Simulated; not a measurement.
input.yaml

```yaml
crystal:
  lattice:
    - [2.8791186746, 0.0, 0.0]
    - [-1.4395593373, 2.4933899127, 0.0]
    - [0.0, 0.0, 10.544497702]
  atoms:
    - { symbol: Nb, position: [1.0, 0.0, 0.0] }
    - { symbol: Nb, position: [0.0, 0.0, 0.5] }
    - { symbol: Nb, position: [0.3333333333, 0.6666666667, 0.25] }
    - { symbol: Nb, position: [0.6666666667, 0.3333333333, 0.75] }
hamiltonian:
  xc: revpbe
  pseudopotentials:
    kind: paw
    paw:
      Nb: "pseudopotentials/Nb.paw"
basis:
  ecutwfc: 420
  fft_grid_basis: typed
kpoints:
  mp_grid: { grid: [17, 17, 4], shift: [0, 0, 0] }
magnetization:
  spin_polarized: false
scf:
  occupations: { method: fermi_dirac, width: 0.1 }
```

Terminal output

```
Engine: dft, aarch64-unknown-linux-gnu
Pseudopotentials: kind: paw
Pseudopotential: Nb, paw, valence charge 13, recommended cutoff 420 eV (normal) 
Functional definition: revPBE
  parameter kappa = 1.245
  parameter beta = 0.06672455060314922
  exchange = pbe_x(kappa = kappa, mu = beta*pi^2/3)
  correlation = pbe_c(beta = beta)
Crystal: 4 atoms, lattice volume = 75.696 Å³
Basis set: ecut = 420 eV, 1475 PW (Γ)
Bands: 32, of which v1, the nominal top of the filled ones, is band 26 counted from 1 (25 counted from 0)
Symmetry: 24 space group operations
Space group: P63/mmc (ITA 194), of the structure as read, at distance tolerance 4.2e-5 Å
k-points: 99 of 1156
Non-local potential: Nb, projectors of the file, l = 0: 3, l = 1: 2, l = 2: 2, l = 3: 1
PAW form: soft (Blöchl's): semilocal exchange-correlation on the pseudo side does not see the compensation charge
PAW frozen core: Nb, regenerated for the run's functional, and the local potential with it (the file was generated under x = pbe(κ = 0.804, μ = 0.2195149727645171), c = pbe(β = 0.06672455060314922))
PAW one-centre angular grid: Nb, 590 points (default); XC on 64 Gauss nodes
Initial density: superposition of atomic densities (neutral atoms: chi_scale 0, normalization atom), corrected by the library's trained network
Initial wavefunctions: pseudopotential atomic-orbital guess
Functional: x = revpbe(κ = 1.245, μ = 0.2195149727645171), c = pbe(β = 0.06672455060314922)
SCF iter   1: F=—  HF=-18227.737106 eV  |F-HF|=—  |Δ(HF+E_count)|=         —  Δρ=3.99e-3  dr2=2.20e-2  ethr=1.77e-3  ⟨swp⟩=5.4  Hψ=26479  notcnv=0  defer=33
automatic band count: the SCF goes on with 38 bands, as 32 were too few: the levels above may hold too much charge
SCF iter   2: F=—  HF=-18227.735273 eV  |F-HF|=—  |Δ(HF+E_count)|=   1.83e-3  Δρ=2.31e-3  dr2=6.37e-3  ethr=4.23e-5  ⟨swp⟩=1.1  Hψ=4582  notcnv=0  defer=52
SCF iter   3: F=—  HF=-18227.734803 eV  |F-HF|=—  |Δ(HF+E_count)|=   4.71e-4  Δρ=3.17e-4  dr2=6.62e-5  ethr=1.23e-5  ⟨swp⟩=1.1  Hψ=3642  notcnv=0  defer=53
SCF iter   4: F=—  HF=-18227.734790 eV  |F-HF|=—  |Δ(HF+E_count)|=   1.24e-5  Δρ=6.44e-5  dr2=3.04e-6  ethr=1.27e-7  ⟨swp⟩=2.2  Hψ=4857  notcnv=0  defer=53
SCF iter   5: F=—  HF=-18227.734790 eV  |F-HF|=—  |Δ(HF+E_count)|=   3.25e-7  Δρ=1.73e-5  dr2=1.34e-7  ethr=5.85e-9  ⟨swp⟩=2.6  Hψ=5861  notcnv=0  defer=53
SCF iter   6: F=-18227.734790 eV  HF=-18227.734790 eV  |F-HF|=2.54e-9  |Δ(HF+E_count)|=   2.55e-8  Δρ=3.24e-6  dr2=8.01e-9  ethr=1.92e-10  ⟨swp⟩=2.0  Hψ=6736  notcnv=0
SCF 1 converged in 6 iterations: F = -18227.734790 eV  dr2 = 8.01e-9
SCF converged after 6 iterations
Free energy (F): -18227.734790 eV
Harris-Foulkes:  -18227.734790 eV  (|F-HF|=2.54e-9)
Internal energy: -18227.553865 eV  (E = F + TS)
E sigma→0 (E₀):  -18227.644328 eV
Entropy (-TS):   -0.180925 eV (-45.231 meV/atom)
Fermi energy:    17.169734 eV
--- Per-component energies (eV) ---
  E_band       = -318.442664
  E_kinetic    = 1576.026349
  E_local      = -2911.118909  (includes V_loc(G=0)·N_el)
  E_nonlocal   = 476.966653
  E_hartree    = 908.901174
  E_xc         = -701.597315
  E_vxc        = -850.034410  (∫ρ·V_xc dr)
  E_paw        = -12312.295374  (= ΣΔE_a)
  E_vpaw       = -428.085095  (= ΣTr[D̂ρ^β])
  E_aug_tail   = 0.000026  (compensation charges beyond the density's cutoff)
  E_ewald      = -5264.188900
  E_core_change = -0.247568  (= ΣΔE_core)
  E_smearing   = -0.180925  (= −TS)
  E_closure    = 0.000000  (closes the sum)
  Σ components = -18227.734790   (vs F -18227.734790, Δ=0.00e0)
```

Time and hardware: the run behind this (4 atoms in its input) took 5.2 s of wall time on 2 threads (processor not recorded). The program was a development build.
